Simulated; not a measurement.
CsCl-type ZrCu

Method: r²SCAN, scalar-relativistic; no spin polarisation; PAW, 500 eV, 10×10×10 k-mesh, Gaussian smearing of 0.05 eV; PAW files: the program's generated set soft_2.

```xyz
2
Lattice="3.2540 0.0000 0.0000 0.0000 3.2540 0.0000 0.0000 0.0000 3.2540" Properties=species:S:1:pos:R:3 pbc="T T T"
Zr    0.0000    0.0000    0.0000
Cu    1.6270    1.6270    1.6270
```

The cell came from substitution into a structure type; no database entry of this phase was matched, which doesn't show that none exists.

Cell and atoms are those of this level's equilibrium.

Path: Γ–X–M–Γ–R–X | R–M, with Γ = (0.000, 0.000, 0.000), X = (0.000, 0.500, 0.000), M = (0.500, 0.500, 0.000), R = (0.500, 0.500, 0.500) in reciprocal vectors of the calculation's cell.

Is it a metal or an insulator, and if it has a gap, where are the band edges on this path?

A metal: bands cross the Fermi level.

Levels between -3 and 5 eV from the Fermi level at the path's named points:
```tsv
point	below E_F (eV)	above E_F (eV)
Γ	-0.10 -0.10	4.22 4.22 4.22
X	-2.99 -2.09 -0.63	1.16 1.16 4.10
M	-2.73 -2.17	0.46 0.46 0.54 2.96 2.96
R	-2.71 -2.71 -2.58 -2.58 -2.58	2.80
```

The calculation's cell holds 31 valence electrons, an odd number. Without magnetic order each band takes two, so one stays part-filled and the crystal must be a metal. (Only strong correlation, outside this picture, could make a Mott insulator of it.)

The r2SCAN single point behind this (2 atoms in its input) took 12 s of wall time on 2 threads of Arm Neoverse V2, with a peak memory of 0.42 GiB. Command: `dft run input.yaml --threads 2 --pin off --max-ram 2662MiB --backend cpu --events-out ev --progress --plain --runs-dir out`. The host was shared with other jobs. The program was a development build.
